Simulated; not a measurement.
Computed with DFT PBE, scalar-relativistic, plane waves, PAW. Settings: cutoff 420 eV, Γ-centred meshes spaced at most about 0.3 Å⁻¹, and about 0.25 Å⁻¹ or finer for metals (2π included), Gaussian smearing. No spin polarisation in the final relaxations.

All energies are static (0 K, no zero-point motion).

Two relaxed structures of LiSb₂:

A.

```
CELL_PARAMETERS angstrom
5.34054 0.00000 0.00000
-2.67027 4.62504 0.00000
0.00000 0.00000 3.16310
ATOMIC_POSITIONS crystal
Li 0.00000 0.00000 0.00000
Sb 0.33333 0.66667 0.50000
Sb 0.66667 0.33333 0.50000
```

B.

```
CELL_PARAMETERS angstrom
5.46019 0.00000 0.00000
-2.73010 4.72867 0.00000
0.00000 0.00000 3.08802
ATOMIC_POSITIONS crystal
Li 0.00000 0.00000 0.50000
Sb 0.33333 0.66667 0.50000
Sb 0.66667 0.33333 0.50000
```

Question: Which would you expect to be lower, and how large is the difference?

Answer: A is lower, by 37 meV/atom. A has space group P6/mmm (No. 191), 26.0 Å³/atom and no gap on its mesh; B has space group P6/mmm (No. 191), 26.6 Å³/atom and no gap. Counting Sb atoms around Li (those within 1.25 times the shortest such distance or 1.15 times the sum of covalent radii; the shortest distance is added where it is long for a bond), A has Li 12 from 3.5 Å and B has Li 6 from 3.2 Å. In A, around Li lie 2 Li at 3.16 Å and 12 Sb at 3.47 Å; Sb has 5 Sb at 3.08–3.16 Å and 6 Li at 3.47 Å. In B, Li is surrounded by 2 Li at 3.09 Å and 6 Sb at 3.15 Å; around Sb lie 5 Sb at 3.09–3.15 Å and 3 Li at 3.15 Å. Both come from invented guesses. A third cell relaxed alike, in I4/mcm, lies 21 meV/atom below the lower of the two.

Spin–orbit coupling, which can matter for Sb, is left out. Cells relaxed within their symmetry can be saddle points.

Cost: 3 of the runs behind this (PBE cell relaxation; inputs of 3 to 6 atoms) needed 55 s to 3.3 min of wall time each, on one thread of Arm Neoverse V1. Launch command: `dft run input.yaml --threads 1 --pin off --max-ram 2560MiB --backend cpu --events-out ev --progress --plain --runs-dir out`. The hosts were shared, so the times are rough. The program was a development build.
